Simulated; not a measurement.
Crystal: NiO.

```
Ni O
1.0
     0.00000    2.06217    2.06217
     2.06217    0.00000    2.06217
     2.06217    2.06217    0.00000
Ni O
1 1
Cartesian
  0.0000 0.0000 0.0000
  3.0933 3.0933 3.0933
```

The cell was built by a generator and needn't be a form met in nature.

| Item | Value |
| --- | --- |
| Program | unnamed code |
| Task | relaxation of cell and atoms |
| Functional | HSE03 |
| Potentials or basis | built-in PAW |
| Cutoff | 420 eV (not typed: the program's choice for these potentials) |
| k mesh | 6 × 6 × 6 |
| Occupations | fermi-dirac, width 0.05 eV |
| Spin | collinear spin, ferromagnetic start |
| Starting moments | [1.0, 0.0] μB |

At the start: volume 8.77 Å³/atom.

Task: Where does the relaxation end?

Result: It ends after 9 steps and the volume is 11.00 Å³/atom (+25.4 %); space group F-43m (No. 216, to 0.05 Å); moment 2.00 μB per cell.

The path:
```tsv
step	energy change (eV)	largest force (eV/Å)	volume (Å³)
1	0.0000	0.0000	17.54
2	-0.4908	0.0000	19.31
3	-0.6656	0.0000	21.07
4	-0.6736	0.0000	21.58
5	-0.6734	0.0000	21.65
6	-0.7211	0.0000	21.65
7	-0.7228	0.0000	21.94
8	-0.7226	0.0000	22.00
9	-0.7247	0.0000	22.00
```

Final structure:
```
CELL_PARAMETERS angstrom
0.00000 2.22402 2.22402
2.22402 0.00000 2.22402
2.22402 2.22402 0.00000
ATOMIC_POSITIONS crystal
Ni 0.00000 0.00000 0.00000
O 0.75000 0.75000 0.75000
```

Caveat: the k mesh is coarse (spacing up to 0.44 Å⁻¹), so the values aren't converged, least of all with exact exchange; the magnetic or orbital state may not be the lowest; the volume moved by over 15 %; the plane-wave basis is chosen anew once the cell has moved, so the energies of steps on either side of that aren't comparable; the pressure holds a Pulay correction of +0.7 GPa for the finite cutoff; a cell with one magnetic atom can't hold antiferromagnetic order, which such compounds often take; the PAW data sets come from PBE, with cores solved anew for the run's functional, which leaves a small shift of forces and pressure.

The HSE03 cell relaxation behind this (2 atoms in its input) took 2.6 min (wall time) on one NVIDIA H100 GPU, with 2 threads of AMD EPYC 7R13 (Zen 3). The host was shared, so the time is rough. The program was a development build.
